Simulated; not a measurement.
The system is PdAu.

```
Pd Au
1.0
     0.00000    2.43460    2.43460
     2.43460    0.00000    2.43460
     2.43460    2.43460    0.00000
Pd Au
1 1
Direct
  0.00000 0.00000 0.00000
  0.50000 0.50000 0.50000
```

The cell was built by a generator and needn't be a form met in nature.

- Program: an electronic-structure code
- Task: relaxation of cell and atoms
- Functional: PBE0
- Potentials or basis: built-in PAW
- Cutoff: 420 eV (not typed: the program's choice for these potentials)
- k mesh: 5 × 5 × 5
- Occupations: fermi-dirac, width 0.05 eV
- Spin: no spin polarisation

At the start: volume 14.43 Å³/atom.

**Question.** Where does the relaxation end?

**Answer.** It ends after 8 steps and the volume is 18.88 Å³/atom (+30.8 %); space group Fm-3m (No. 225, to 0.05 Å).

Step by step:
```csv
step,energy change (eV),largest force (eV/Å),volume (Å³)
1,0.0000,0.0000,28.86
2,-1.1667,0.0000,33.29
3,-1.3895,0.0000,35.86
4,-1.4247,0.0000,37.27
5,-1.4259,0.0000,37.65
6,-1.4382,0.0000,37.65
7,-1.4382,0.0000,37.75
8,-1.4387,0.0000,37.75
```

Final structure:
```
CELL_PARAMETERS angstrom
0.00000 2.66260 2.66260
2.66260 0.00000 2.66260
2.66260 2.66260 0.00000
ATOMIC_POSITIONS crystal
Pd 0.00000 0.00000 0.00000
Au 0.50000 0.50000 0.50000
```

Caveat: the k mesh is coarse (spacing up to 0.45 Å⁻¹), so the values aren't converged, least of all with exact exchange; the volume moved by over 15 %; the plane-wave basis is chosen anew once the cell has moved, so the energies of steps on either side of that aren't comparable; the PAW data sets come from PBE, with cores solved anew for the run's functional, which leaves a small shift of forces and pressure.

The PBE0 cell relaxation behind this (2 atoms in its input) took 90 s of wall time on one NVIDIA H100 GPU, with 2 threads of AMD EPYC 7R13 (Zen 3). The host was shared with other jobs. The program was a development build.
